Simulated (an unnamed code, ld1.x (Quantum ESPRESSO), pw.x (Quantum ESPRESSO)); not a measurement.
**F: does the ultrasoft potential hold in the solid?**

- Element: F
- Generator: ld1.x (Quantum ESPRESSO) 7.5
- Type: ultrasoft
- Functional: PBE
- Relativity: scalar-relativistic
- Frozen core: [He]
- Valence charge: 7
- Reference configuration: 2s2 2p5
- Partial waves: 2s (bound): rcut 0.50, rcutus 0.65 bohr; 2s channel at 3.05 Ry: rcut 0.50, rcutus 0.65 bohr; 2p (bound): rcut 1.25, rcutus 1.75 bohr; 2p channel at -0.35 Ry: rcut 1.25, rcutus 1.75 bohr; 3d channel at 0.15 Ry: rcut 1.05, rcutus 1.35 bohr; 3d channel at 1.4 Ry: rcut 1.05, rcutus 1.35 bohr
- Local potential: all-electron potential smoothed inside 0.50 bohr (lloc = -1)
- Core correction: a·sin(br)/r model core inside 0.60 bohr
- Augmentation charge: PSQ, inside the norm-conserving radii

Atomic tests: largest excitation error: +616 meV (all-electron minus pseudo) for 2s2 2p1, out of 7 test configurations; lowest eigenvalue of the overlap operator: -27.79 (d channel); it is negative, so in a basis up to 400 Ry S is not positive definite; density cutoff estimated by the generator: 894 Ry.

Crystal test: diamond F in pw.x 7.5, no spin, 9³ k-points, Fermi–Dirac smearing 0.01 Ry, cutoffs 135/900 Ry. The lattice is a test structure that the element need not adopt, and mesh and smearing are coarse.

pw.x input:

```
&control
  calculation='scf', prefix='x', pseudo_dir='./', outdir='./tmp', tstress=.true., disk_io='low'
/
&system
  ibrav=0, nat=2, ntyp=1, ecutwfc=135, ecutrho=900, nbnd=15,
  occupations='smearing', smearing='fd', degauss=0.01
/
&electrons
  conv_thr=1e-09, mixing_beta=0.4, electron_maxstep=70
/
ATOMIC_SPECIES
F 1.0 F.UPF
CELL_PARAMETERS angstrom
  0.00000000 2.45475959 2.45475959
  2.45475959 0.00000000 2.45475959
  2.45475959 2.45475959 0.00000000
ATOMIC_POSITIONS crystal
F 0.0000 0.0000 0.0000
F 0.2500 0.2500 0.2500
K_POINTS automatic
9 9 9 0 0 0
```

```bash
pw.x < F.scf.in > F.scf.out
```

Task: How does the run end?

Result: Failed (cdiaghg: S matrix not positive definite). The atomic test gives a lowest overlap eigenvalue of -27.79 in the d channel. The ghost test of this file was not conclusive. Its overlap operator is not positive definite. The log shows:

```
Message from routine setup:
     using ibrav=0 with symmetry is DISCOURAGED, use correct ibrav instead
     lattice parameter (alat)  =       6.5603  a.u.
     unit-cell volume          =     199.6427 (a.u.)^3
     number of electrons       =        14.00
     number of Kohn-Sham states=           15
     kinetic-energy cutoff     =     135.0000  Ry
     charge density cutoff     =     900.0000  Ry
     scf convergence threshold =      1.0E-09
     Exchange-correlation= PBE
     number of k points=    35  Fermi-Dirac smearing, width (Ry)=  0.0100
     iteration #  1     ecut=   135.00 Ry     beta= 0.40
     Error in routine cdiaghg (47):
     S matrix not positive definite
```
